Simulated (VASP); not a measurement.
# GaAs (F-43m) in VASP: relaxation of cell and atoms with PBEsol

Aim: the relaxation of cell and atoms of GaAs with PBEsol.

Everything below comes from runs of VASP 6.6.1. Logs are shortened: lines on timing, memory, paths and dates and some standing lists are left out, and cuts for length are marked.

### 1 Starting point

The structure is cubic, space group F-43m (No. 216). Conventional cell: a = 5.663 Å, b = 5.663 Å, c = 5.663 Å, α = 90.00°, β = 90.00°, γ = 90.00°. Ga (site symmetry -43m) is surrounded by 4 As at 2.45 Å. Around As (site symmetry -43m) lie 4 Ga at 2.45 Å.

The cell was built by a generator and needn't be a form met in nature.

### 2 Relaxation of cell and atoms, PBEsol

The input, INCAR:

```
SYSTEM = GaAs
PREC = Accurate
ENCUT = 600
EDIFF = 1E-7
ISMEAR = 0
SIGMA = 0.03
LREAL = .False.
LASPH = .True.
NELM = 80
ALGO = Normal
ISIF = 3
LWAVE = .False.
LCHARG = .False.
GGA = PS
IBRION = 2
NSW = 90
EDIFFG = -0.005
```

The input, KPOINTS:

```
regular mesh
0
Gamma
  10 10 10
  0 0 0
```

The input, POSCAR:

```
GaAs                                    
1.0
    0.0000000000      2.8313993253      2.8313993253
    2.8313993253     -0.0000000000      2.8313993253
    2.8313993253      2.8313993253      0.0000000000
  Ga              As            
     1     1
Direct
     0.0000000000000000    0.0000000000000000    0.0000000000000000
     0.2500000000000000    0.2500000000000000    0.2500000000000000
```

Potentials or basis: VASP PAW PBE potentials, release 64 (Ga_d, As).

On the command line:

```sh
cat potpaw_PBE.64/Ga_d/POTCAR potpaw_PBE.64/As/POTCAR > POTCAR
mpirun -np 1 vasp_std > vasp.out
```

OUTCAR:

```text
SYSTEM = GaAs
   PREC = Accurate
   ENCUT = 600
   EDIFF = 1E-7
   ISMEAR = 0
   LREAL = .False.
   LASPH = .True.
   NELM = 80
   ISIF = 3
   GGA = PS
   IBRION = 2
   NSW = 90
   EDIFFG = -0.005

 ion  position               nearest neighbor table
   1  0.000  0.000  0.000-   2 2.45   2 2.45   2 2.45   2 2.45
   2  0.250  0.250  0.250-   1 2.45   1 2.45   1 2.45   1 2.45

  LATTYP: Found a face centered cubic cell.
 ALAT       =     5.6627986506

  Lattice vectors:

 A1 = (   0.0000000000,   2.8313993253,   2.8313993253)
 A2 = (   2.8313993253,   0.0000000000,   2.8313993253)
 A3 = (   2.8313993253,   2.8313993253,   0.0000000000)

Analysis of symmetry for initial positions (statically):
=====================================================================
 Subroutine PRICEL returns:
 Original cell was already a primitive cell.

 Routine SETGRP: Setting up the symmetry group for a
 face centered cubic supercell.

 Subroutine GETGRP returns: Found 24 space group operations
 (whereof 24 operations were pure point group operations)
 out of a pool of 48 trial point group operations.

The static configuration has the point symmetry T_d .

Analysis of symmetry for dynamics (positions and initial velocities):
=====================================================================
 Subroutine PRICEL returns:
 Original cell was already a primitive cell.

 Routine SETGRP: Setting up the symmetry group for a
 face centered cubic supercell.

 Subroutine GETGRP returns: Found 24 space group operations
 (whereof 24 operations were pure point group operations)
 out of a pool of 48 trial point group operations.

The dynamic configuration has the point symmetry T_d .

 Subroutine INISYM returns: Found 24 space group operations
 (whereof 24 operations are pure point group operations),
 and found     1 'primitive' translations

----------------------------------------------------------------------------------------

                                     Primitive cell

  volume of cell :      45.3976

  direct lattice vectors                    reciprocal lattice vectors
     0.000000000  2.831399325  2.831399325    -0.176591128  0.176591128  0.176591128
     2.831399325  0.000000000  2.831399325     0.176591128 -0.176591128  0.176591128
     2.831399325  2.831399325  0.000000000     0.176591128  0.176591128 -0.176591128

  length of vectors
     4.004203326  4.004203326  4.004203326     0.305864805  0.305864805  0.305864805

  position of ions in fractional coordinates (direct lattice)
     0.000000000  0.000000000  0.000000000
[... 91 lines left out ...]
   EMIN   =  10.00;   EMAX   =-10.00  energy-range for DOS
   EFERMI =   0.00;   METHOD = LEGACY
   ISMEAR =     0;   SIGMA  =   0.03  broadening in eV -4-tet -1-fermi 0-gaus
   EFERMI_NEDOS =   21; number of points for ismear=-14 and -15
   IALGO  =     38    algorithm
   IMIX   =      4    mixing-type and parameters
     AMIX     =   0.40;   BMIX     =  1.00
     AMIX_MAG =   1.60;   BMIX_MAG =  1.00
  volume/ion in A,a.u.               =      22.70       153.18
  Fermi-wavevector in a.u.,A,eV,Ry     =   1.202692  2.272759 19.680404  1.446469
  Thomas-Fermi vector in A             =   2.338467
   LORBIT       =      0    0 simple, 1 ext, 2 COOP (PROOUT), +10 PAW based schemes
   GGA     = PS    functional components
   LHFCALC =     F    Hartree Fock is set to
   AEXX    =    0.0000 exact exchange contribution
   IVDW    =     0    specifies the selected vdW correction
   LEPSILON=     F    determine dielectric tensor
   LRPA    =     F    only Hartree local field effects (RPA)
 conjugate gradient relaxation of ions
 non-spin polarized calculation
 Gauss-broadening in eV      SIGMA  =   0.03
  energy-cutoff  :      600.00
  volume of cell :       45.40
 maximum number of plane-waves:      1528
   NGX = 15   NGY = 15   NGZ = 15

 number of electron      18.0000010 magnetization

 Free energy of the ion-electron system (eV)
  ---------------------------------------------------
  ext. energy  EPLUGINS =         0.00000000
  ---------------------------------------------------
  free energy    TOTEN  =        -9.09148421 eV

  energy without entropy =       -9.09148421  energy(sigma->0) =       -9.09148421

 E-fermi :   3.9312     XC(G=0):  -9.7515

 val. band max:        3.7586445599   @ k =   0.0000   0.0000   0.0000
 cond. band min:       4.1786629345   @ k =   0.0000   0.0000   0.0000
 fundamental gap:      0.4200183746
 Fermi energy:         3.9312108869

 k-point     1 :       0.0000    0.0000    0.0000
  band No.  band energies     occupation
      1     -11.0070      2.00000
      2     -11.0070      2.00000
      3     -11.0070      2.00000
      4     -10.9281      2.00000
      5     -10.9281      2.00000
      6      -8.9590      2.00000
      7       3.7586      2.00000
      8       3.7586      2.00000
      9       3.7586      2.00000
     10       4.1787      0.00000
     11       7.4482      0.00000
     12       7.4482      0.00000
     13       7.4482      0.00000
[... 354 lines left out ...]
  band No.  band energies     occupation
      1     -11.0988      2.00000
      2     -10.9711      2.00000
      3     -10.9696      2.00000
      4     -10.9459      2.00000
      5     -10.9186      2.00000
      6      -7.2263      2.00000
      7      -1.9198      2.00000
      8       1.1626      2.00000
      9       1.5069      2.00000
     10       5.5206      0.00000
     11       6.5345      0.00000
     12      10.9736      0.00000
     13      11.6323      0.00000

 [... further k-points ...]

------------------------ aborting loop because EDIFF is reached ----------------------------------------

  FORCE on cell =-STRESS in cart. coord.  units (eV):
  Direction    XX          YY          ZZ          XY          YZ          ZX
  --------------------------------------------------------------------------------------
  -------------------------------------------------------------------------------------
  Total       -0.0044294     -0.0044294     -0.0044294      0.0000000     -0.0000000      0.0000000
  in kB       -0.1563210     -0.1563210     -0.1563210      0.0000000     -0.0000000      0.0000000
  external PRESSURE =      -0.1563210 kB  Pullay stress =       0.0000000 kB

 VOLUME and BASIS-vectors are now :
 -----------------------------------------------------------------------------
  energy-cutoff  :      600.00
  volume of cell :       45.40
      direct lattice vectors                 reciprocal lattice vectors
     0.000000000  2.831399325  2.831399325    -0.176591128  0.176591128  0.176591128
     2.831399325  0.000000000  2.831399325     0.176591128 -0.176591128  0.176591128
     2.831399325  2.831399325  0.000000000     0.176591128  0.176591128 -0.176591128

 POSITION                                       TOTAL-FORCE (eV/Angst)
 -----------------------------------------------------------------------------------
      0.00000      0.00000      0.00000         0.000000      0.000000      0.000000
      1.41570      1.41570      1.41570        -0.000000     -0.000000     -0.000000
 -----------------------------------------------------------------------------------
    total drift:                                0.000001      0.000001      0.000001

  FREE ENERGIE OF THE ION-ELECTRON SYSTEM (eV)
  ---------------------------------------------------
  free  energy   TOTEN  =        -9.0914842075 eV

  energy  without entropy=       -9.0914842075  energy(sigma->0) =       -9.09148421

 reached required accuracy - stopping structural energy minimisation
```

OSZICAR:

```text
N       E                     dE             d eps       ncg     rms          rms(c)
DAV:   1     0.846820210752E+02    0.84682E+02   -0.99509E+03  1230   0.206E+03
DAV:   2    -0.253412740469E+01   -0.87216E+02   -0.84086E+02  1365   0.348E+02
DAV:   3    -0.917169647984E+01   -0.66376E+01   -0.65928E+01  1547   0.787E+01
DAV:   4    -0.928752266079E+01   -0.11583E+00   -0.11576E+00  1400   0.116E+01
DAV:   5    -0.928941638177E+01   -0.18937E-02   -0.18936E-02  1485   0.129E+00    0.292E+00
DAV:   6    -0.912440709081E+01    0.16501E+00   -0.27588E-01  1915   0.113E+01    0.173E+00
DAV:   7    -0.909304728218E+01    0.31360E-01   -0.68459E-02  1783   0.246E+00    0.534E-01
DAV:   8    -0.909127063225E+01    0.17766E-02   -0.96497E-03  1432   0.138E+00    0.990E-02
DAV:   9    -0.909143603239E+01   -0.16540E-03   -0.78708E-04  1527   0.396E-01    0.446E-02
DAV:  10    -0.909146336762E+01   -0.27335E-04   -0.54514E-05  1659   0.825E-02    0.240E-02
DAV:  11    -0.909148416760E+01   -0.20800E-04   -0.26494E-05  1347   0.579E-02    0.223E-03
DAV:  12    -0.909148420746E+01   -0.39857E-07   -0.84701E-07  1439   0.153E-02
   1 F= -.90914842E+01 E0= -.90914842E+01  d E =-.909148E+01
```

CONTCAR:

```text
GaAs
   1.00000000000000
     0.0000000000000000    2.8313993253000000    2.8313993253000000
     2.8313993253000000    0.0000000000000000    2.8313993253000000
     2.8313993253000000    2.8313993253000000    0.0000000000000000
  Ga              As
     1     1
Direct
     0.0000000000000000    0.0000000000000000    0.0000000000000000
     0.2500000000000000    0.2500000000000000    0.2500000000000000

  0.00000000E+00  0.00000000E+00  0.00000000E+00
  0.00000000E+00  0.00000000E+00  0.00000000E+00
```

It took 14 s on 1 thread of Intel Xeon Platinum 8488C (Sapphire Rapids), shared host; peak memory 0.19 GiB.

Results:

```
Free energy             : -9.0915 eV
Pressure after relaxing : 0.0 GPa
Band gap on the k mesh  : 0.42 eV, direct
```

Final structure:
```
CELL_PARAMETERS angstrom
0.00000 2.83140 2.83140
2.83140 0.00000 2.83140
2.83140 2.83140 0.00000
ATOMIC_POSITIONS crystal
Ga 0.00000 0.00000 0.00000
As 0.25000 0.25000 0.25000
```

Caveat: the relaxation stopped at its first step, so nothing moved; the PAW data sets were made with another functional, which shifts forces and pressure a little.
